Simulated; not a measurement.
Elements on the sites of an ideal hcp lattice, at a guessed lattice constant:

```xyz
16
Lattice="2.8581 -4.9503 0.0000 2.8581 4.9503 0.0000 0.0000 0.0000 9.1459" Properties=species:S:1:pos:R:3 pbc="T T T"
Al    1.4290   -0.8250    1.1432
Al    2.8581    1.6501    5.7162
Al    4.2871    0.8250    8.0026
Al    2.8581    3.3002    3.4297
Ti    2.8581   -3.3002    5.7162
Ti    2.8581    1.6501    1.1432
Ti    2.8581   -1.6501    3.4297
Ti    2.8581    3.3002    8.0026
Mo    4.2871   -0.8250    5.7162
Mo    2.8581   -1.6501    8.0026
Mo    1.4290    0.8250    3.4297
Mo    4.2871    0.8250    3.4297
Re    1.4290   -0.8250    5.7162
Re    2.8581   -3.3002    1.1432
Re    4.2871   -0.8250    1.1432
Re    1.4290    0.8250    8.0026
```

Cell and atoms were relaxed without symmetry on coarser meshes and computed once more. The calculation used DFT PBE, scalar-relativistic, plane waves, PAW.

Settings: cutoff 420 eV, Γ-centred mesh 7×8×4 on the computed 16-atom cell, Gaussian smearing of 0.10 eV; no spin polarisation.

The relaxation ran on 3×3×2 (shifted) k points with a smearing of 0.1 eV, from sites shaken by 0.02 Å.

Question: What does the relaxation give?

Answer: A volume of 15.31 Å³/atom and no gap on the mesh. It lies 0.20 eV/atom below the elements' standard states (static lattices, no corrections for gases). The atoms leave their sites by 0.38 Å (root mean square) and 0.48 Å at most, and the cell stretches by up to 10.1 % at fixed volume, so the lattice hasn't survived.

```xyz
16
Lattice="3.0932 -5.3471 -0.0141 2.2950 4.8863 -0.0571 -0.1140 -0.0397 8.9450" Properties=species:S:1:pos:R:3 pbc="T T T"
Al    1.7131   -0.7788    1.0203
Al    2.8304    1.6274    5.5493
Al    3.6352    0.3072    7.8033
Al    1.9617    2.9314    3.3187
Ti    3.2211   -3.4936    5.6042
Ti    2.8787    1.6363    1.0770
Ti    2.3926   -2.2035    3.3223
Ti    2.0215    3.0434    7.7965
Mo    4.3196   -1.0223    5.5013
Mo    2.4185   -2.0947    7.7308
Mo    0.8771    0.4818    3.3382
Mo    3.5622    0.2554    3.2481
Re    1.6524   -0.8020    5.5921
Re    3.2783   -3.4369    1.0734
Re    4.4032   -1.0397    1.0870
Re    0.9124    0.5861    7.8010
```

The final mesh leaves forces up to 0.18 eV/Å and stresses up to 0.5 GPa: the relaxation ran on a coarser mesh, so the cell's shape, its bonds and its energy belong partly to that mesh.

Spin-orbit coupling is left out, which matters for the bands of heavy elements.

Cost: 2 runs of about 25 core-minutes in all (earlier runs that led there not counted), on Arm Neoverse V2 (shared hosts).